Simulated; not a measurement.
The elements of this relaxed trial crystal are hidden behind letters.

```
lattice vectors (Å)
   2.8673    0.0000    0.0000
   0.0000    2.8673    0.0000
   0.0000    0.0000   14.4846
fractional positions
X 0.5000 0.5000 0.8989
X 0.5000 0.5000 0.1011
X 0.5000 0.5000 0.3031
X 0.5000 0.5000 0.5000
X 0.5000 0.5000 0.6969
Z 0.0000 0.0000 0.4013
Z 0.0000 0.0000 0.5987
Q 0.0000 0.0000 0.7969
Q 0.0000 0.0000 0.0000
Q 0.0000 0.0000 0.2031
```

These are results of DFT PBE, scalar-relativistic, plane waves, PAW, not measurements. Settings of the last relaxation (10-atom cell): 420 eV, 14×14×4 k points, Gaussian smearing of 0.10 eV, collinear spin.

```
Space group                                 : P4/mmm (No. 123)
Conventional cell                           : a = 2.867 Å, c = 14.485 Å
Volume per atom                             : 11.91 Å³
Density                                     : 5.98 g/cm³
Energy over the elements                    : −0.62 eV/atom
Gap on the 14×14×4 mesh of the 10-atom cell : 0 eV (a metal)
Net moment per atom                         : 0.00 μB
```

Energies are uncorrected and count from the elements' standard states at the same level.

Q: X is a p-block element of period 3, Z is a d-block element of period 4 and Q is a d-block element of period 4. Which elements are they?

A: X = Al, Z = Co, Q = Ni, so the formula is Al5Co2Ni3. Density times volume gives a mean mass of 5.98 × 11.91/1.6605 = 42.9 u per atom, and this set has 42.9 u. Al on a site of symmetry 4mm has 8 Ni at 2.50–2.51 Å and 6 Al at 2.87–2.93 Å; around Co lie 8 Al at 2.48 Å, 5 Co at 2.86–2.87 Å and 1 Ni at 2.87 Å; Ni on a site of symmetry 4mm is surrounded by 8 Al at 2.49–2.51 Å, 5 Ni at 2.87–2.94 Å and 1 Co at 2.87 Å; 3 more sites not described. Other sets within the hints have nearly the same mass, so mass alone doesn't settle it; this one was computed.

Symmetry constrained the relaxation, so the result can be a saddle point.

Wall time of the runs with 10 atoms in the input, where recorded: PBE single point, 38 s; PBE cell relaxation (2 runs), 2.4 to 15 min each. They ran on 4 threads of Intel Xeon at 2.5 GHz (Skylake/Cascade Lake). Launch command: `dft run input.yaml --threads 4 --pin off --max-ram 8192MiB --backend cpu --events-out ev --progress --plain --runs-dir out`. Each time covers all that its run computed. The hosts were shared with other jobs. The program was a development build.
